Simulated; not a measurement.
## Cs2NaFeF6 single point

The input, for the program (plane waves, PAW):

```yaml
crystal:
  lattice:
    - [0.0, 4.498807, 4.498807]
    - [4.498807, 0.0, 4.498807]
    - [4.498807, 4.498807, 0.0]
  atoms:
    - { symbol: Cs, position: [0.75, 0.75, 0.75] }
    - { symbol: Cs, position: [0.25, 0.25, 0.25] }
    - { symbol: Fe, position: [0.0, 0.0, 0.0] }
    - { symbol: F, position: [0.7696, 0.7696, 0.2304] }
    - { symbol: F, position: [0.2304, 0.2304, 0.7696] }
    - { symbol: F, position: [0.2304, 0.7696, 0.7696] }
    - { symbol: F, position: [0.7696, 0.2304, 0.2304] }
    - { symbol: F, position: [0.7696, 0.2304, 0.7696] }
    - { symbol: F, position: [0.2304, 0.7696, 0.2304] }
    - { symbol: Na, position: [0.5, 0.5, 0.5] }
  symmetry: { tolerance: 0.0003 }
kpoints:
  mp_grid: { grid: [7, 7, 7], shift: [0, 0, 0] }
  band_path:
    path:
      - [0.0, 0.0, 0.0]
      - [0.5, 0.0, 0.5]
      - [0.625, 0.25, 0.625]
      - [0.375, 0.375, 0.75]
      - [0.0, 0.0, 0.0]
      - [0.5, 0.5, 0.5]
      - [0.5, 0.25, 0.75]
      - [0.5, 0.0, 0.5]
    npoints: 8
magnetization:
  spin_polarized: false
scf:
  occupations: { method: fermi_dirac, width: 0.0269 }
  lower_state_search: "off"
  max_iter: 200
hamiltonian:
  pseudopotentials: { kind: paw }
  xc: r2scan
  hubbard:
    projectors: all-electron-ortho-atomic
    sites: [{ species: Fe, l: d, u_eff: 3.17 }]
basis:
  ecutwfc: 500
  fft_grid_basis: typed
output:
  forces: true
  stress: true
  eigenvalues: true
  bader: true
  populations: true
  elf: true
  write_potential: true
  volumetric_format: npy
  dos:
    e_range: [-12, 8]
    de: 0.05
    projected: { site_lists: { Cs: [Cs], F: [F], Fe: [Fe], Na: [Na] } }
checkpoint:
  read: saved_state
```

The saved state is an earlier solution for the same cell, perhaps on another mesh. 

Output (shortened):

```
Cs: projections on atomic orbitals take those of the free atom [Kr 4d10] 5s2 5p6 6s1, of charge +0.00 (hamiltonian.pseudopotentials.projection_atoms); the dataset's partial waves leave at most 8.5e-6 of an orbital's norm unspanned inside its sphere
Fe: projections on atomic orbitals take those of the free atom [Ne] 3s2 3p6 3d6 4s2, of charge +0.00 (hamiltonian.pseudopotentials.projection_atoms); the dataset's partial waves leave at most 1.1e-6 of an orbital's norm unspanned inside its sphere
F: projections on atomic orbitals take those of the free atom [He] 2s2 2p5, of charge +0.00 (hamiltonian.pseudopotentials.projection_atoms); the dataset's partial waves leave at most 1.6e-8 of an orbital's norm unspanned inside its sphere
Na: projections on atomic orbitals take those of the free atom [He] 2s2 2p6 3s1, of charge +0.00 (hamiltonian.pseudopotentials.projection_atoms); the dataset's partial waves leave at most 1.8e-8 of an orbital's norm unspanned inside its sphere
Pseudopotentials: kind: paw
Pseudopotential: Cs, paw, valence charge 9, recommended cutoff 500 eV (meta_gga), Cs.paw
Pseudopotential: Fe, paw, valence charge 16, recommended cutoff 500 eV (meta_gga), Fe.paw
Pseudopotential: F, paw, valence charge 7, recommended cutoff 500 eV (meta_gga), F.paw
Pseudopotential: Na, paw, valence charge 9, recommended cutoff 500 eV (meta_gga), Na.paw
Functional definition: r2SCAN
  exchange = r2scan_x(k0 = k0, k1 = k1, a1 = a1)
  correlation = r2scan_c
Crystal: 10 atoms, lattice volume = 182.105 Å³
Basis set: ecut = 500 eV, 4645 PW (Γ), exchange–correlation on 192×192×192 points (64 copies of the dense FFT grid, shifted against one another)
Bands: 53, of which v1, the nominal top of the filled ones, is band 43 counted from 1 (42 counted from 0)
Symmetry: 48 space group operations
Space group: Fm-3m (ITA 225), of the structure as read, at distance tolerance 1.7e-3 Å
k-points: 20 of 343
Initial density: read from a saved state, or passed on in memory by an earlier SCF of this step, an earlier step, the calling program or the single point that the run made first
Functional: x = r2scan, c = r2scan; τ floored in thin density (d = 2e-4 eV/Å³)
Free energy (F): -22211.1306 eV
Harris-Foulkes:  -22211.1306 eV  (|F-HF|=1.41e-9)
Internal energy: -22211.0688 eV  (E = F + TS)
E sigma→0 (E₀):  -22211.0997 eV
Entropy (-TS):   -0.0617 eV (-6.171 meV/atom)
Fermi energy:    1.9967 eV
--- Per-component energies (eV) ---
  E_band       = -1003.6853
  E_kinetic    = 1983.8364
  E_local      = -9474.4522  (includes V_loc(G=0)·N_el)
  E_nonlocal   = 834.8085
  E_hartree    = 3793.2881
  E_xc         = -947.7858
  E_vxc        = -1192.2726  (∫ρ·V_xc dr)
  E_hubbard    = 1.7584  (on-site DFT+U / exact-exchange correction)
  E_vhub       = -6.1687  (the Hubbard potential's part of the band-sum identity)
  E_paw        = -13044.5117  (= ΣΔE_a)
  E_vpaw       = -818.1666  (= ΣTr[D̂ρ^β])
  E_aug_tail   = 0.0060  (compensation charges beyond the density's cutoff)
  E_vtau       = 82.1428  (kinetic-family band-sum trace: ∫τ·v_τ [+ j·A + Jᵃ·Aᵃ] dr)
  E_ewald      = -5357.6122
  E_core_change = -0.4043  (= ΣΔE_core)
  E_smearing   = -0.0617  (= −TS)
--- Forces (eV/Å), atoms counted from 1 ---
  atom   1  Cs     0.0000     0.0000     0.0000
  atom   2  Cs     0.0000     0.0000     0.0000
  atom   3  Fe     0.0000     0.0000     0.0000
  atom   4  F      0.0000     0.0000     1.6343
  atom   5  F      0.0000     0.0000    -1.6343
  atom   6  F      1.6343     0.0000     0.0000
  atom   7  F     -1.6343     0.0000     0.0000
  atom   8  F      0.0000     1.6343     0.0000
  atom   9  F      0.0000    -1.6343     0.0000
  atom  10  Na     0.0000     0.0000     0.0000
--- Stress (GPa, compression-positive) ---
       -8.5210       0.0000       0.0000
        0.0000      -8.5210       0.0000
        0.0000       0.0000      -8.5210
  P = ⅓ Tr σ = -8.5210 GPa (-85.210 kbar)
--- Löwdin populations: 10 sites ---
  site symbol       q [e]
     0     Cs      8.0969
     1     Cs      8.0969
     2     Fe     14.5628
     3      F      7.6285
     4      F      7.6285
     5      F      7.6285
     6      F      7.6285
     7      F      7.6285
     8      F      7.6285
     9     Na      8.2072
  spilling = 0.0031 (of n_electrons = 85.0000)
--- Bader charges: 10 sites ---
  site symbol  charge [e]  shift [e]
     0     Cs      0.9281     0.0000
     1     Cs      0.9281     0.0000
     2     Fe      1.7386     0.0021
     3      F     -0.7525     0.0004
     4      F     -0.7525     0.0004
     5      F     -0.7525     0.0004
     6      F     -0.7525     0.0004
     7      F     -0.7525     0.0004
     8      F     -0.7525     0.0004
     9     Na      0.9204     0.0004
```

Absolute energies hang on the potentials; compare differences alone.

Origin: a known structure type with other elements, at an estimated volume, so it need not be a known compound. Caveats: no spin polarisation, so a magnetic state may lie lower; atoms or cell far from equilibrium.

Run time: the run behind this (10 atoms in its input) took 86 s on one thread (processor not recorded). The program was a development build.
